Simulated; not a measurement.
## Relaxation: Zr2Au

The command:

```bash
dft run input.yaml --threads 1 --pin off --max-ram 2560MiB --backend cpu --events-out ev --progress --plain --runs-dir out
```

Input:

```yaml
crystal:
  lattice:
    - [0.0, 3.129902, 0.0]
    - [3.129902, 0.0, 0.0]
    - [1.564951, 1.564951, -5.621452]
  atoms:
    - { symbol: Zr, position: [0.34, 0.34, 0.32] }
    - { symbol: Zr, position: [0.66, 0.66, 0.68] }
    - { symbol: Au, position: [0.0, 0.0, 0.0] }
  symmetry: { tolerance: 0.0003 }
kpoints:
  mp_grid: { grid: [6, 6, 6], shift: [0, 0, 0] }
magnetization:
  spin_polarized: false
scf:
  occupations: { method: fermi_dirac }
  max_iter: 100
hamiltonian:
  pseudopotentials: { kind: paw }
  xc: pbe
basis:
  ecutwfc: 420
output:
  forces: true
  stress: true
  eigenvalues: true
relax:
  max_steps: 30
  cell: {}
  f_tol: 1.0e-09
```

Origin of the cell: a known structure type with other elements, at an estimated volume, so it need not be a known compound.

The smearing width isn't typed, so it takes its default of 0.1 eV.

Output (shortened):

```
The last accepted step is kept in <dir> (removed where the run ends without a failure and the disk answers)
Pseudopotentials: kind: paw
Pseudopotential: Zr, paw, valence charge 12, recommended cutoff 420 eV (normal), Zr.paw
Pseudopotential: Au, paw, valence charge 19, recommended cutoff 420 eV (normal), Au.paw
Functional definition: PBE
  exchange = pbe_x(kappa = kappa, mu = beta*pi^2/3)
  correlation = pbe_c(beta = beta)
Crystal: 3 atoms, lattice volume = 55.069 Å³
Basis set: ecut = 420 eV, 1095 PW (Γ), exchange–correlation on 48×48×90 points (8 copies of the dense FFT grid, shifted against one another)
Bands: 26, of which v1, the nominal top of the filled ones, is band 22 counted from 1 (21 counted from 0)
Symmetry: 16 space group operations
Space group: I4/mmm (ITA 139), of the structure as read, at distance tolerance 1.1e-3 Å
[… 5 lines left out …]
Initial density: superposition of atomic densities (neutral atoms: chi_scale 0, normalization atom), corrected by the library's trained network
Functional: x = pbe(κ = 0.804, μ = 0.219515), c = pbe(β = 0.066725)
SCF iter   1: F=—  HF=-21517.722737 eV  Δρ=5.77e-3  dr2=1.02e-2
SCF iter   2: F=—  HF=-21517.724549 eV  Δρ=3.46e-3  dr2=3.84e-3
SCF iter   3: F=—  HF=-21517.725119 eV  Δρ=4.32e-4  dr2=7.96e-5
SCF iter   4: F=—  HF=-21517.725113 eV  Δρ=1.32e-4  dr2=8.60e-6
SCF iter   5: F=—  HF=-21517.725113 eV  Δρ=3.08e-5  dr2=3.53e-7
SCF iter   6: F=-21517.725113 eV  HF=-21517.725113 eV  Δρ=6.01e-6  dr2=1.84e-8
relax step   1: F+E_penalty+E_count = -21517.725113 eV  Δ(F+E_penalty+E_count) = +0.000e0 eV  max|allowed force component| = 2.136e-1 eV/Å  Δτ_max = 0.0000 Å  P = +24.580 GPa  Ω = 55.069 Å³ […]
relax step   2: F+E_penalty+E_count = -21518.320719 eV  Δ(F+E_penalty+E_count) = -5.956e-1 eV  max|allowed force component| = 5.514e-2 eV/Å  Δτ_max = 0.0024 Å  P = +1.018 GPa  Ω = 63.412 Å³ […]
relax step   3: F+E_penalty+E_count = -21518.322460 eV  Δ(F+E_penalty+E_count) = -1.742e-3 eV  max|allowed force component| = 1.335e-2 eV/Å  Δτ_max = 0.0026 Å  P = +0.217 GPa  Ω = 63.829 Å³ […]
[… 25 lines left out …]
relax step  29: F+E_penalty+E_count = -21518.322572 eV  Δ(F+E_penalty+E_count) = -2.983e-10 eV  max|allowed force component| = 1.367e-6 eV/Å  Δτ_max = 0.0000 Å  P = +0.000 GPa  Ω = 63.949 Å³ […]
relax step  30: F+E_penalty+E_count = -21518.322572 eV  Δ(F+E_penalty+E_count) = +4.729e-11 eV  max|allowed force component| = 1.522e-6 eV/Å  Δτ_max = 0.0000 Å  P = +0.000 GPa  Ω = 63.949 Å³ […]
Error: variable-cell relaxation did not converge after 30 steps: max|allowed force component| = 1.52e-6 eV/Å (threshold 1.0e-9), largest principal stress residual = 2.69e-6 GPa on the free part of the cell (threshold 5.0e-2). […]
SCF 30 converged in 2 iterations: F = -21518.322572 eV  dr2 = 1.79e-12
Step failed. What follows is not a result of the run: it is the report of the last solve that finished, which converged after 2 SCF iterations.
Free energy (F): -21518.322572 eV
Harris-Foulkes:  -21518.322572 eV  (|F-HF|=3.64e-12)
Internal energy: -21518.260408 eV  (E = F + TS)
E sigma→0 (E₀):  -21518.291490 eV
Entropy (-TS):   -0.062164 eV (-20.721 meV/atom)
Fermi energy:    15.858495 eV
[… 16 lines left out …]
  atom   1  Zr    -0.000000     0.000000     0.000002
  atom   2  Zr     0.000000    -0.000000    -0.000002
  atom   3  Au     0.000000     0.000000     0.000000
  max |Σ_I F_I| component: 0.0 eV/Å
--- Stress (GPa, compression-positive) ---
       -0.036456      -0.000000      -0.000000
       -0.000000      -0.036456       0.000000
       -0.000000       0.000000      -0.036457
  P = ⅓ Tr σ = -0.0365 GPa (-0.365 kbar)
End of that report.
this run last wrote the structure of step 30 to <dir>
```

Why did it fail?

It holds a force tolerance that can't be met: `relax.f_tol` typed as 1.0e-09. The run did not converge.

It ran for 50 s on 1 thread of Arm Neoverse V2, with other jobs on the host, peak memory 0.35 GiB, from the program's own first density.
